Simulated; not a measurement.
A plane-wave DFT run (scalar-relativistic PAW potentials unless the input names others): input and command.

```yaml
crystal:
  lattice:
    - [3.8658345628, 0.0, 0.0]
    - [-1.9329172814, 3.3479109382, 0.0]
    - [0.0, 0.0, 18.9674238381]
  atoms:
    - { symbol: Al, position: [0.0, 0.0, 9.724e-06] }
    - { symbol: P, position: [0.0, 0.0, 0.1252920367] }
    - { symbol: Al, position: [0.3333333333, 0.6666666667, 0.1667207039] }
    - { symbol: P, position: [0.3333333333, 0.6666666667, 0.2916371466] }
    - { symbol: Al, position: [0.6666666667, 0.3333333333, 0.3332101908] }
    - { symbol: P, position: [0.6666666667, 0.3333333333, 0.458130198] }
    - { symbol: Al, position: [0.0, 0.0, 0.500009724] }
    - { symbol: P, position: [0.0, 0.0, 0.6252920367] }
    - { symbol: Al, position: [0.6666666667, 0.3333333333, 0.6667207039] }
    - { symbol: P, position: [0.6666666667, 0.3333333333, 0.7916371466] }
    - { symbol: Al, position: [0.3333333333, 0.6666666667, 0.8332101908] }
    - { symbol: P, position: [0.3333333333, 0.6666666667, 0.958130198] }
basis:
  ecutwfc: 420
kpoints:
  mp_grid: { grid: [9, 9, 2], shift: [0.5, 0.5, 0.5] }
hamiltonian:
  xc: pbesol
scf:
  occupations: { method: gaussian, width: 0.02 }
output:
  forces: true
  eigenvalues: true
  stress: true
```

```bash
dft run input.yaml --threads 1 --pin off --max-ram 2560MiB --backend cpu --events-out ev --progress --plain --runs-dir out
```

Abridged log:
```
Warning: crystal.symmetry: narrowed to the stabiliser of the k-point mesh — unitary ops 12 → 4; excluded 8 operations that carry a point of the 9×9×2 mesh (shift [0.5, 0.5, 0.5]) off the mesh (the run samples exactly the mesh kpoints.mp_grid names, as under crystal.symmetry.detect: false, and its converged state has the mesh's symmetry, not the crystal's; ε∞, the Born charges and the force constants of a linear response (`dielectric:` by the response, `phonons.method: dfpt`) are averaged over those of the crystal's operations that the state keeps within a tolerance, where `mesh_tensors`, `unav ...
Pseudopotentials: kind: paw
Pseudopotential: Al, paw, valence charge 3, recommended cutoff 420 eV (normal)
Pseudopotential: P, paw, valence charge 5, recommended cutoff 420 eV (normal)
Functional definition: PBEsol
Crystal: 12 atoms, lattice volume = 245.485 Å³
Basis set: ecut = 420 eV, 4851 PW (Γ), exchange–correlation on 54×54×256 points (8 copies of the dense FFT grid, shifted against one another)
Bands: 36, of which v1, the nominal top of the filled ones, is band 24 counted from 1 (23 counted from 0)
Symmetry: 4 space group operations
k-points: 25 of 162 (time reversal used)
Initial density: superposition of atomic densities (neutral atoms: chi_scale 0, normalization atom), corrected by the library's trained network
Initial wavefunctions: pseudopotential atomic-orbital guess
Functional: x = pbesol(κ = 0.804, μ = 0.12345679), c = pbesol(β = 0.046)
SCF iter   1: F=—  HF=-7594.421147 eV  |F-HF|=—  |Δ(HF+E_count)|=         —  Δρ=3.57e-3  dr2=5.62e-2  ethr=1.77e-3  ⟨swp⟩=9.9  Hψ=5839  notcnv=0  defer=3
SCF iter   2: F=—  HF=-7594.410740 eV  |F-HF|=—  |Δ(HF+E_count)|=   1.04e-2  Δρ=1.76e-3  dr2=1.32e-2  ethr=1.17e-4  ⟨swp⟩=2.5  Hψ=1671  notcnv=0  defer=127
SCF iter   3: F=—  HF=-7594.408471 eV  |F-HF|=—  |Δ(HF+E_count)|=   2.27e-3  Δρ=3.74e-4  dr2=5.15e-4  ethr=2.74e-5  ⟨swp⟩=2.5  Hψ=1421  notcnv=0  defer=34
automatic band count: iteration 3 solves 32 bands in place of 36: the levels show a gap, and the empty bands left out lie too high to hold charge; the band table lists the bands solved (type scf.n_extra_bands for more)
SCF iter   4: F=—  HF=-7594.408635 eV  |F-HF|=—  |Δ(HF+E_count)|=   1.64e-4  Δρ=8.68e-5  dr2=4.00e-5  ethr=1.07e-6  ⟨swp⟩=2.1  Hψ=1203  notcnv=0  defer=34
SCF iter   5: F=—  HF=-7594.408629 eV  |F-HF|=—  |Δ(HF+E_count)|=   5.78e-6  Δρ=2.76e-5  dr2=2.54e-6  ethr=8.34e-8  ⟨swp⟩=2.2  Hψ=1339  notcnv=0  defer=34
SCF iter   6: F=-7594.408632 eV  HF=-7594.408632 eV  |F-HF|=2.36e-8  |Δ(HF+E_count)|=   2.07e-6  Δρ=4.82e-6  dr2=7.41e-8  ethr=2.08e-10  ⟨swp⟩=9.9  Hψ=4695  notcnv=0
SCF 1 converged in 6 iterations: F = -7594.408632 eV  dr2 = 7.41e-8
SCF converged after 6 iterations
Free energy (F): -7594.408632 eV
Harris-Foulkes:  -7594.408632 eV  (|F-HF|=2.36e-8)
Internal energy: -7594.408632 eV  (E = F + TS)
E sigma→0 (E₀):  -7594.408632 eV
Fermi energy:    5.830961 eV
--- Forces (eV/Å), atoms counted from 1 ---
  atom   1  Al    -0.00012694     0.00007329     0.00622696
  atom   2  P     -0.00021049     0.00012153    -0.00743626
  atom   3  Al     0.00012255    -0.00007075     0.00652311
  atom   4  P     -0.00011899     0.00006870    -0.00706902
  atom   5  Al     0.00011595    -0.00006694     0.00721608
  atom   6  P     -0.00012541     0.00007241    -0.00546450
  atom   7  Al     0.00012694    -0.00007329     0.00622696
  atom   8  P      0.00021049    -0.00012153    -0.00743626
  atom   9  Al    -0.00012255     0.00007075     0.00652311
  atom  10  P      0.00011899    -0.00006870    -0.00706902
  atom  11  Al    -0.00011595     0.00006694     0.00721608
  atom  12  P      0.00012541    -0.00007241    -0.00546450
--- Stress (GPa, compression-positive) ---
        0.003840       0.004146       0.000000
        0.004146       0.008627       0.000000
        0.000000       0.000000      -0.015680
  P = ⅓ Tr σ = -0.0011 GPa (-0.011 kbar)
```

Apart from outputs, empty bands and the relaxation, which only the reference makes, the input differs from a reference run on usual settings in kpoints.mp_grid.shift: not typed → [0.5, 0.5, 0.5]. The reference, at the same geometry, ended its own course with pressure 0.00 GPa, largest force 0.007 eV/Å, gap on the mesh 1.78 eV. This run converged in 6 SCF iterations with an energy at zero smearing 0.14 meV/atom below the reference's, pressure 0.00 GPa, largest force 0.007 eV/Å, gap on the mesh 1.80 eV.

Time: 9.1 s on 1 thread of Intel(R) Xeon(R) 6975P-C (Granite Rapids), with other jobs on the host, peak memory 0.54 GiB.